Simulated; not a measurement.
Structures of NiH$_{3}$: which is lowest?

Plane-wave DFT with scalar-relativistic PAW potentials, cutoff 420 eV, Γ-centred meshes chosen by cell and gap, Gaussian smearing with energies taken to zero width. Every cell was relaxed (cell and atoms) in a run of its own, within the symmetry of its start. Functional: PBE.

Relaxed structures (starts from databases or built by putting these elements on another compound's sites):
A. Pmmn, 8 atoms in the computed cell, a = 2.873 Å, b = 4.950 Å, c = 3.256 Å; sites (symmetry × multiplicity) Ni mm2 × 2, H m.. × 4 + mm2 × 2; start: built
B. R-3c, 8 atoms in the computed cell, a = 4.160 Å, c = 10.494 Å; sites (symmetry × multiplicity) Ni -3. × 6, H .2 × 18; start: built
C. Pm-3m, 4 atoms in the computed cell, a = 2.665 Å; sites (symmetry × multiplicity) Ni m-3m × 1, H 4/mm.m × 3; start: built
D. Pm-3m, 4 atoms in the computed cell, a = 3.121 Å; sites (symmetry × multiplicity) Ni m-3m × 1, H 4/mm.m × 3; start: built

Problem. Rank them by energy. Could pressure change the order?

Solution.
```csv
structure,group,E − E(lowest) (meV/atom),V (Å³/atom),gap on mesh (eV)
A,Pmmn,0.0,5.79,0.00
B,R-3c,50,6.55,0.00
D,Pm-3m,66,7.60,0.00
C,Pm-3m,155,4.73,0.00
```

A is lowest, 50 meV/atom under B. C is denser by 1.05 Å³/atom, so pressure favours it: ΔE/ΔV, with ΔE in eV and 1 eV/Å³ = 160.2 GPa, gives about 24 GPa for equal enthalpy if both cells were rigid; at such pressures compression changes ΔV much, so this is a scale only. Other structures may lie lower than all of these, and vibrations aren't counted.

Spin polarisation was left out, and a magnetic state may lie lower.

Cost: 4 timed runs behind this (PBE cell relaxation; inputs of 4 to 8 atoms) took 11 s to 2.1 min of wall time each, on one thread of various Arm Neoverse and Intel Xeon processors. Launch command: `dft run input.yaml --threads 1 --pin off --max-ram 2560MiB --backend cpu --events-out ev --progress --plain --runs-dir out`. The hosts were shared, and the program was a development build.
